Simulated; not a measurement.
# Calculated electrostatic potentials at the O nuclei for WO2 under strain

Cell: a refined structure from the COD, relaxed with PBE at fixed cell and then changed (z stretched by 3 %, ions relaxed).

```
W O
1.0
     5.57690    0.00000    0.00000
     0.00000    4.89860    0.00000
    -2.89005    0.00000    5.01781
W O
4 8
Direct
  0.23003 0.99415 0.01267
  0.76997 0.49415 0.48733
  0.76997 0.00585 0.98733
  0.23003 0.50585 0.51267
  0.11054 0.22477 0.22919
  0.88946 0.72477 0.27081
  0.88946 0.77523 0.77081
  0.11054 0.27523 0.72919
  0.39301 0.70460 0.30114
  0.60699 0.20460 0.19886
  0.60699 0.29540 0.69886
  0.39301 0.79540 0.80114
```

Sites (sets of like atoms) are named by element and the number of their first atom in this list.

Method: Kohn–Sham DFT, PBE, plane waves and PAW, scalar-relativistic, collinear spin, 420 eV cutoff, Γ-centred 8×8×8 k-points, Fermi–Dirac smearing 0.05 eV. Start moments as typed (μB): 2 on each W, none on the rest.

The potential at a nucleus is that of all electrons and the other nuclei. A higher potential binds the core electrons more strongly, so differences between sites of one element are the initial-state part of core-level shifts.

(1) Rank the O sites by the potential at the nucleus, lowest first, and give each against the lowest.
A. atom 5: 3 W at 1.99–2.03 Å; also 1 W at 3.23 Å
B. atom 9: 3 W at 2.03–2.09 Å

Answers

(1) B (0.00 V), A (0.34 V).

The start moments die out, and the run ends without spin.

Cost: the run behind this (12 atoms in its input) took 3.3 min (wall time) on 4 threads of Intel Xeon Platinum 8259CL (Skylake/Cascade Lake), with a peak memory of 2.7 GiB. Command: `dft run input.yaml --threads 4 --pin off --max-ram 8192MiB --backend cpu --events-out ev --progress --plain --runs-dir out`. The host was shared, and the program was a development build.
